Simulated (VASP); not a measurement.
# BeTe: A machine-learned force field beside DFT: cell, elastic constants, vibrations

BeTe, F-43m (no. 216), 8 atoms in the cell. RPBE, machine-learned force field beside DFT: cell, elastic constants, modes; PAW potentials Te, Be (PBE set).

Atoms in the training cell: 64; Temperature the field is meant for (K): 300.

## Input

INCAR.step1:
```
PREC = Accurate ; ENCUT = 330
EDIFF = 1E-7 ; ISMEAR = 0
SIGMA = 0.05 ; ALGO = Normal
LREAL = F ; LASPH = T
NELM = 80 ; NELMIN = 4
LWAVE = F ; LCHARG = F
GGA = RP ; KPAR = 8
IBRION = 2 ; ISIF = 3
NSW = 80 ; EDIFFG = -0.002
```

INCAR.step2, as INCAR.step1 but for:
```
- EDIFF = 1E-7
- IBRION = 2
- NSW = 80
- EDIFFG = -0.002
+ EDIFF = 1E-8
+ IBRION = 6
+ NFREE = 2
+ POTIM = 0.015
+ NSW = 1
```

INCAR.step3:
```
ML_LMLFF = T ; ML_MODE = run
LWAVE = F ; LCHARG = F
IBRION = 2 ; ISIF = 3
NSW = 300 ; EDIFFG = -0.002
```

INCAR.step4:
```
ML_LMLFF = T ; ML_MODE = run
LWAVE = F ; LCHARG = F
IBRION = 6 ; ISIF = 3
NFREE = 2 ; POTIM = 0.015
NSW = 1
```

KPOINTS.step1:
```
k-points
0
Monkhorst-Pack
  4 4 4
```

KPOINTS.step3:
```
k-points
0
Gamma
  1 1 1
```

POSCAR.step1:
```
BeTe
1.0
    5.5400000000      0.0000000000      0.0000000000
    0.0000000000      5.5400000000      0.0000000000
    0.0000000000      0.0000000000      5.5400000000
Te Be
4 4
Direct
    0.2500000000      0.2500000000      0.2500000000
    0.2500000000      0.7500000000      0.7500000000
    0.7500000000      0.2500000000      0.7500000000
    0.7500000000      0.7500000000      0.2500000000
    0.0000000000      0.0000000000      0.0000000000
    0.0000000000      0.5000000000      0.5000000000
    0.5000000000      0.0000000000      0.5000000000
    0.5000000000      0.5000000000      0.0000000000
```

Commands (each step's output is kept before the next begins):
```
cat potpaw_PBE.64/Te/POTCAR potpaw_PBE.64/Be/POTCAR > POTCAR
cp INCAR.step1 INCAR
cp KPOINTS.step1 KPOINTS
cp POSCAR.step1 POSCAR
mpirun -np 8 vasp_std > vasp.out
cp CONTCAR POSCAR
cp INCAR.step2 INCAR
mpirun -np 8 vasp_std > vasp.out
cp ../ML_FF.fit ML_FF
cp INCAR.step3 INCAR
cp KPOINTS.step3 KPOINTS
cp POSCAR.step1 POSCAR
mpirun -np 1 vasp_gam > vasp.out
cp CONTCAR POSCAR
cp INCAR.step4 INCAR
mpirun -np 1 vasp_gam > vasp.out
```

## Result

- Volume (Å³/atom), DFT: 23.390
- Volume (Å³/atom), force field: 23.414
- Bulk modulus (GPa), DFT: 53
- Bulk modulus (GPa), force field: 53
- Shear modulus (GPa), DFT: 39
- Shear modulus (GPa), force field: 37
- Volume error (%): 0.10
- Frequency error, modes paired by rank (cm⁻¹): 3.0

Elastic constants (GPa):

|  | DFT | Force field |
|---|---|---|
| C11 | 91.8 | 88.3 |
| C12 | 33.1 | 36.0 |
| C13 | 33.1 | 36.0 |
| C22 | 91.8 | 88.3 |
| C23 | 33.1 | 36.0 |
| C33 | 91.8 | 88.3 |
| C44 | 47.4 | 47.4 |
| C55 | 47.4 | 47.4 |
| C66 | 47.4 | 47.4 |

Modes of this cell (cm⁻¹):

| Mode | DFT | Force field |
|---|---|---|
| 1 | -0.0 | -0.0 |
| 2 | -0.0 | -0.0 |
| 3 | -0.0 | -0.0 |
| 4 | 98.7 | 98.2 |
| 5 | 98.7 | 98.2 |
| 6 | 98.7 | 98.2 |
| 7 | 98.7 | 98.2 |
| 8 | 98.7 | 98.2 |
| 9 | 98.7 | 98.2 |
| 10 | 153.2 | 151.8 |
| 11 | 153.2 | 151.8 |
| 12 | 153.2 | 151.8 |
| 13 | 396.9 | 395.6 |
| 14 | 396.9 | 395.6 |
| 15 | 396.9 | 395.6 |
| 16 | 396.9 | 395.6 |
| 17 | 396.9 | 395.6 |
| 18 | 396.9 | 395.6 |
| 19 | 443.1 | 437.7 |
| 20 | 443.1 | 437.7 |
| 21 | 443.1 | 437.7 |
| 22 | 517.9 | 511.7 |
| 23 | 517.9 | 511.7 |
| 24 | 517.9 | 511.7 |

ML_LOGFILE:
```
ML_LOGFILE 0.2.5

* MEMORY INFORMATION ********************

Estimated memory consumption for ML force field generation (MB):

Persistent allocations for force field  :     24.3
|
|-- CMAT for basis  :      1.1
|-- SINV for basis  :      1.1
|-- FMAT for basis  :      0.0
|-- DESC for basis  :      3.4
|-- DESC product matrix  :      0.6

Persistent allocations for ab initio data     :      0.1
|
|-- Ab initio data  :      0.0
|-- Ab initio data (new)  :      0.1

Temporary allocations for sparsification  :      0.0
|
|-- SVD matrices  :      0.0

Other temporary allocations  :      2.2
|
|-- Descriptors  :      0.0
|-- Regression  :      0.0
|-- Prediction  :      2.2

Total memory consumption  :     26.6

********************

* MACHINE LEARNING SETTINGS ********************

General settings
------------------------------------------------------------
Machine learning operation mode in strings (supertag)  :           run (I) ML_MODE
Machine learning operation mode  :             2     ML_ISTART
Machine learning force field type  :        kernel     ML_TYPE
Controls the verbosity of the output at each MD step when machine learning is used  :             0     ML_OUTPUT_MODE
[... 200 lines left out ...]

Program part                                         system clock (sec)       cpu time (sec)
---------------------------------------------------|--------------------|-------------------
Setup (file I/O, parameters,...)                   |              0.155 |              0.113
Descriptor and design matrix                       |              0.000 |              0.000
Sparsification of configurations                   |              0.003 |              0.003
Regression                                         |              0.000 |              0.000
Prediction                                         |              0.043 |              0.025
---------------------------------------------------|--------------------|-------------------
TOTAL                                              |              0.202 |              0.142

********************
```

ML_LOGFILE.step3:
```
ML_LOGFILE 0.2.5

* MEMORY INFORMATION ********************

Estimated memory consumption for ML force field generation (MB):

Persistent allocations for force field  :     24.3
|
|-- CMAT for basis  :      1.1
|-- SINV for basis  :      1.1
|-- FMAT for basis  :      0.0
|-- DESC for basis  :      3.4
|-- DESC product matrix  :      0.6

Persistent allocations for ab initio data     :      0.1
|
|-- Ab initio data  :      0.0
|-- Ab initio data (new)  :      0.1

Temporary allocations for sparsification  :      0.0
|
|-- SVD matrices  :      0.0

Other temporary allocations  :      2.4
|
|-- Descriptors  :      0.0
|-- Regression  :      0.0
|-- Prediction  :      2.4

Total memory consumption  :     26.7

********************

* MACHINE LEARNING SETTINGS ********************

General settings
------------------------------------------------------------
Machine learning operation mode in strings (supertag)  :           run (I) ML_MODE
Machine learning operation mode  :             2     ML_ISTART
Machine learning force field type  :        kernel     ML_TYPE
Controls the verbosity of the output at each MD step when machine learning is used  :             0     ML_OUTPUT_MODE
[... 198 lines left out ...]

Program part                                         system clock (sec)       cpu time (sec)
---------------------------------------------------|--------------------|-------------------
Setup (file I/O, parameters,...)                   |              0.118 |              0.112
Descriptor and design matrix                       |              0.000 |              0.000
Sparsification of configurations                   |              0.003 |              0.003
Regression                                         |              0.000 |              0.000
Prediction                                         |              0.006 |              0.006
---------------------------------------------------|--------------------|-------------------
TOTAL                                              |              0.128 |              0.121

********************
```

VASP 6.6.1 took 144 s on 8 cores (Intel Xeon Platinum 8488C (Sapphire Rapids)), a shared host.
